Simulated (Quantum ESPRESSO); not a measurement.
**The net moment per atom of Ni2C, sorted by core time**

```xyz
6
Lattice="2.4920 0.0000 0.0000 -1.2460 2.1581 0.0000 0.0000 0.0000 21.1520" Properties=species:S:1:pos:R:3 pbc="T T T"
Ni    0.0000    0.0000    6.5000
Ni    0.0000    1.4388    8.5340
Ni    1.2460    0.7194   10.5680
Ni    0.0000    0.0000   12.6020
C     0.0000    0.0000   14.6520
C     0.0000    1.4388   14.6520
```

```tsv
rung	level	program and potentials	cutoff (eV)	k mesh	smearing	core time	chip	net moment per atom (μB)	notes
LDA	LDA	Quantum ESPRESSO, PseudoDojo 0.4.1 SR LDA standard	1333	10 × 10 × 1	cold 0.15	5.2 min	Intel Xeon 6975P-C Granite Rapids	0.42	-
GGA + dispersion	PBE+D3(BJ)	Quantum ESPRESSO, SSSP 1.3 efficiency PBE	748	10 × 10 × 1	cold 0.15	8.7 min	Intel Xeon 6975P-C Granite Rapids	0.46	-
non-local van der Waals functional	optB86b-vdW	Quantum ESPRESSO, SSSP 1.3 efficiency PBE	748	10 × 10 × 1	cold 0.15	15 min	AMD EPYC 7R43 Zen 3	0.45	potentials made for PBE
GGA	PBE	Quantum ESPRESSO, SSSP 1.3 efficiency PBE	748	10 × 10 × 1	cold 0.15	16 min	Intel Xeon Platinum 8259CL Skylake/Cascade Lake	0.46	-
non-local van der Waals functional	rev-vdW-DF2	Quantum ESPRESSO, SSSP 1.3 efficiency PBE	748	10 × 10 × 1	cold 0.15	27 min	AMD EPYC 7571	0.44	potentials made for PBE
```

Times are single runs on shared hosts and different chips, so they are rough; meshes, cutoffs and the tasks' sizes weigh on the time. Task: single point. All rows: collinear spin, ferromagnetic start. Smearing widths are in eV. The cell was made for these runs and isn't a measured one. For a metal such meshes aren't converged. Meshes are those of the run's cell of 6 atoms unless a note names another. A magnetic state is the one that its parallel start led to; the crystal's real order can differ. Runs on faulty files, with rough fits or with known faults for this quantity aren't shown. No row holds spin-orbit coupling.

By rung: LDA 0.42; GGA + dispersion 0.46; GGA 0.46; non-local van der Waals functional 0.44 to 0.45 (μB).

Quantum ESPRESSO was version 7.5.
